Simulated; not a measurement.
## Settings compared: CuI

The input file (plane waves):

```yaml
crystal:
  lattice:
    - [0.0, 3.028712, 3.028712]
    - [3.028712, 0.0, 3.028712]
    - [3.028712, 3.028712, 0.0]
  atoms:
    - { symbol: Cu, position: [0.0, 0.0, 0.0] }
    - { symbol: I, position: [0.5, 0.5, 0.5] }
  symmetry: { tolerance: 0.0003 }
kpoints:
  mp_grid: { grid: [5, 5, 5], shift: [0, 0, 0] }
magnetization:
  spin_polarized: false
scf:
  occupations: { method: fermi_dirac }
hamiltonian:
  pseudopotentials: { kind: paw }
  xc: pbe
basis:
  ecutwfc: 420
output:
  forces: true
  stress: true
  eigenvalues: true
  write_density: true
  write_potential: true
  elf: true
  volumetric_format: npy
```

Launch command:

```bash
dft run input.yaml --threads 1 --pin off --max-ram 2560MiB --backend cpu --events-out ev --progress --plain --runs-dir out
```

Origin of the cell: a known structure type with other elements, at an estimated volume, so it need not be a known compound.

The smearing width isn't typed, so it takes its default of 0.1 eV.

Output of this run (shortened):

```
SCF iter   1: F=—  HF=-14137.744534 eV  Δρ=2.38e-3  dr2=4.37e-3
SCF iter   2: F=—  HF=-14137.744422 eV  Δρ=4.69e-3  dr2=7.53e-3
SCF iter   3: F=—  HF=-14137.742962 eV  Δρ=1.12e-3  dr2=4.43e-4
SCF iter   4: F=—  HF=-14137.742884 eV  Δρ=1.91e-4  dr2=1.16e-5
SCF iter   5: F=—  HF=-14137.742897 eV  Δρ=5.79e-5  dr2=1.08e-6
SCF iter   6: F=-14137.742897 eV  HF=-14137.742897 eV  Δρ=9.28e-6  dr2=3.11e-8
SCF 1 converged in 6 iterations: F = -14137.742897 eV  dr2 = 3.11e-8
SCF converged after 6 iterations
Free energy (F): -14137.742897 eV
Harris-Foulkes:  -14137.742897 eV  (|F-HF|=2.08e-8)
Internal energy: -14137.721554 eV  (E = F + TS)
E sigma→0 (E₀):  -14137.732226 eV
Entropy (-TS):   -0.021343 eV (-10.672 meV/atom)
Fermi energy:    8.099764 eV
--- Per-component energies (eV) ---
  E_band       = -854.611571
  E_kinetic    = 487.178919
  E_local      = -7188.161270  (includes V_loc(G=0)·N_el)
  E_nonlocal   = 318.588079
  E_hartree    = 3333.439160
  E_xc         = -213.175090
  E_vxc        = -238.178017  (∫ρ·V_xc dr)
  E_paw        = -6496.656531  (= ΣΔE_a)
  E_vpaw       = -900.932303  (= ΣTr[D̂ρ^β])
  E_aug_tail   = 0.000358  (compensation charges beyond the density's cutoff)
  E_ewald      = -4378.935179
  E_smearing   = -0.021343  (= −TS)
  Σ components = -14137.742897   (vs F -14137.742897, Δ=0.00e0)
--- Forces (eV/Å), atoms counted from 1 ---
  atom   1  Cu    -0.000000     0.000000    -0.000000
  atom   2  I      0.000000    -0.000000    -0.000000
  max |Σ_I F_I| component: 0.0 eV/Å
--- Stress (GPa, compression-positive) ---
       -4.781625       0.000000       0.000000
        0.000000      -4.781625      -0.000000
       -0.000000      -0.000000      -4.781625
  P = ⅓ Tr σ = -4.7816 GPa (-47.816 kbar)
```

The same input was run again with these changes:

1. `scf.occupations.method` fermi_dirac → methfessel_paxton; `scf.occupations.width` default → 0.01; `scf.mixing.algorithm` default → msr1; `scf.mixing.beta` default → 0.7; `scf.mixing.ndim` default → 16
2. `hamiltonian.xc` pbe → r2scan; `kpoints.mp_grid.grid` [5, 5, 5] → [3, 3, 3]
3. `kpoints.mp_grid.grid` [5, 5, 5] → [4, 4, 4]; `hamiltonian.hubbard` default → { sites: [{ species: Cu, l: d, u_eff: 4.0 }], double_counting: fll }
4. `scf.occupations.method` fermi_dirac → gaussian; `scf.occupations.width` default → 0.025; `scf.mixing.preconditioner` default → kerker

```csv
run,end,SCF iterations,P (GPa),max force component (eV/Å),moment (μB),ΔE(σ→0) (meV/atom)
base,converged,6,-4.78,0.000,–,0
1,converged,6,-4.64,0.000,–,-0.76
2,converged,8,-4.34,0.000,–,–
3,converged,8,-3.83,0.000,–,–
4,converged,7,-4.64,0.000,–,-0.76
```

Energies are compared only where functional, datasets, charge and starting cell are the same.

Not properties of the system: run 2 (too coarse or loose: `kpoints.mp_grid.grid` = [3, 3, 3]), run 3 (too coarse or loose: `kpoints.mp_grid.grid` = [4, 4, 4]).

Caveats of the base run: no moments, though an odd count or open d shells may carry them; no spin-orbit coupling, though heavy elements are present; the k mesh is coarse if the cell is a metal.

Run 2: the cutoff lies below the datasets' advice.

Time of the base run: 1 s of wall time on 1 CPU thread(s) of a shared host, from the program's own first density.
